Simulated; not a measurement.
Two states of MnVO3

```
CELL_PARAMETERS angstrom
2.47949 4.29459 0.00000
-2.47949 4.29459 0.00000
0.00000 -2.86306 4.68819
ATOMIC_POSITIONS crystal
Mn 0.14183 0.14183 0.42549
Mn 0.85817 0.85817 0.57451
O 0.44695 0.71405 0.22950
O 0.06850 0.44695 0.22950
O 0.71405 0.06850 0.22950
O 0.55305 0.28595 0.77050
O 0.93150 0.55305 0.77050
O 0.28595 0.93150 0.77050
V 0.35471 0.35471 0.06413
V 0.64529 0.64529 0.93587
```

Level: PBE, with U_eff = 4.04 eV on Mn d, U_eff = 2.34 eV on V d (all-electron-ortho-atomic projectors); 420 eV; 5×5×5 Γ-centred mesh; fermi-dirac occupations (width 0.1 eV); the program, fixed geometry.

State A: Mn1 up, Mn2 up, V9 up, V10 up (collinear spin). State B: Mn1 up, Mn2 down, V9 up, V10 down (collinear spin).

Problem. Which state is lower, and how do they differ?

Solution. State B is lower by 11.0 meV an atom at zero smearing; in free energy at this smearing B lies -9.9 meV an atom from A.

```tsv
state	free energy (meV/atom)	largest moment in a small sphere (μB)	net moment (μB/cell)	gap on mesh (eV)	pressure (GPa)	largest force (eV/Å)
A	9.9	4.03	12.00	0.52	23.6	1.53
B	0.0	4.01	0.00	1.27	22.4	1.44
```

Origin: a known structure type with other elements, at an estimated volume, so it need not be a known compound. Caveats: atoms or cell far from equilibrium; an odd or shifted mesh can miss the band edges, so this level's true gap may be smaller.

Of two timed runs behind this (inputs of 10 atoms), the shorter took 1.9 min of wall time and the longer 2.1 min, on 2 threads (processor not recorded). The program was a development build.
